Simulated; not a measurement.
## Ga4SbAs3: rattling a relaxed structure

It was reached by relaxing an invented guess, and it needn't be the stable form of this composition.

These are results of DFT PBE, scalar-relativistic, plane waves, PAW, not measurements. Settings: cutoff 420 eV, Γ-centred mesh 6×6×6 on the computed 8-atom cell, Gaussian smearing of 0.10 eV; no spin polarisation.

The cell below (8 atoms, space group P-43m (No. 215)) is relaxed within its symmetry.

```xyz
8
Lattice="5.8677 0.0000 0.0000 0.0000 5.8677 0.0000 0.0000 0.0000 5.8677" Properties=species:S:1:pos:R:3 pbc="T T T"
Ga    4.3526    4.3526    1.5151
Ga    4.3526    1.5151    4.3526
Ga    1.5151    4.3526    4.3526
Ga    1.5151    1.5151    1.5151
Sb    0.0000    0.0000    0.0000
As    0.0000    2.9338    2.9338
As    2.9338    0.0000    2.9338
As    2.9338    2.9338    0.0000
```

For the test it was strained at random (σ = 1.5 % a component), the atoms were moved at random (σ = 0.05 Å), and all was relaxed again on a coarse 4×4×4 mesh (in the run’s order of axes) with 0.20 eV smearing, with no symmetry imposed.

Spin–orbit coupling, which can matter for Sb, is left out.

Problem. What happens?

Solution. It returns, within 1 meV/atom of the unmoved cell on that mesh and with the same symmetry when read at 0.1 Å. No instability shows in this cell; modes of other wave vectors, which need another repeat, aren't tested.

Wall times with 8 atoms in the input, where recorded: PBE single point, 16 s; PBE cell relaxation (2 runs), 2.4 to 8.3 min each. They ran on one thread of Intel Xeon at 2.5 GHz (Skylake/Cascade Lake). The times give a sense of scale, and aren't a controlled comparison. The hosts were shared, so the times are rough. The program was a development build.
